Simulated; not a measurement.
# Al3RuN: competing structures

Theory: DFT PBE, scalar-relativistic, plane waves, PAW. Settings: cutoff 420 eV, Γ-centred meshes spaced at most about 0.3 Å⁻¹, and about 0.25 Å⁻¹ or finer for metals (2π included), Gaussian smearing. No spin polarisation.

Formation energies are uncorrected and refer to the elements' standard structures at the same level (N₂ as a molecule).

All energies are static (0 K, no zero-point motion). Only the structures computed here compete, so a lower one can exist.

Invented guesses were relaxed alike, and ends that match in structure were merged. ΔE counts from the first row. Coordination counts Al or Ru atoms around N (for each partner element, those within 1.25 times its shortest distance or 1.15 times the sum of covalent radii, where it is the nearest in units of that sum or under 1.3). The ends were matched against large subsets of the Crystallography Open Database and the Materials Project, so a missing match doesn't prove that a structure is unreported.

```csv
#,reached from,type and space group,atoms,Å³/atom,coordination,ΔE (meV/atom),gap on mesh (eV),in databases
1,a cell proposed by chemical analogy,P4/mmm (No. 123),5,12.1,N 6,0,0.05,no match
2,a cell proposed by chemical analogy,Cmcm (No. 63),10,12.5,N 6,201,0.00,no match
3,random cell,P4mm (No. 99),5,14.1,N 5,296,0.00,no match
```

The lowest: Space group P4/mmm (No. 123), tetragonal, a = 3.033 Å, c = 6.591 Å. Al on a site of symmetry 4mm has 1 N at 1.95 Å, 4 Ru at 2.53 Å, 1 Al at 2.70 Å and 8 Al at 2.90–3.03 Å; Al on a site of symmetry 4/mmm is surrounded by 4 N at 2.14 Å, 12 Al at 2.90–3.03 Å and 2 Ru at 3.30 Å; Ru is surrounded by 8 Al at 2.53 Å and 4 Ru at 3.03 Å; N is surrounded by 2 Al at 1.95 Å and 4 Al at 2.14 Å. Its energy over the elements is −0.715 eV/atom. It lies below the elements, which doesn't yet make it stable against other compounds or structures. An observed structure of this formula, if there is one, may be missing.

```
Al Ru N
1.0
     3.03344    0.00000    0.00000
     0.00000    3.03344    0.00000
     0.00000    0.00000    6.59093
Al Ru N
3 1 1
Direct
  0.50000 0.50000 0.70460
  0.50000 0.50000 0.29540
  0.00000 0.00000 0.00000
  0.00000 0.00000 0.50000
  0.50000 0.50000 0.00000
```

The second: Space group Cmcm (No. 63), orthorhombic, a = 2.954 Å, b = 10.027 Å, c = 8.417 Å. Al on a site of symmetry m2m is surrounded by 2 N at 2.17 Å, 2 Ru at 2.55 Å, 10 Al at 2.90–3.05 Å and 1 Ru at 2.93 Å; Al on a site of symmetry m is surrounded by 2 N at 2.04 Å, 3 Ru at 2.59–2.65 Å and 9 Al at 2.73–3.05 Å; around Ru lie 8 Al at 2.55–2.65 Å, 1 Al at 2.93 Å, 2 Ru at 2.95 Å and 2 N at 3.20 Å; N has 4 Al at 2.04 Å, 2 Al at 2.17 Å, 2 N at 2.95 Å and 2 Ru at 3.20 Å. Counting Al or Ru atoms around N, the first and the second both have N 6. Cells relaxed within their symmetry can be saddle points. Some structure types and database cells were kept out of the candidates from the start, so a known form may be missing.
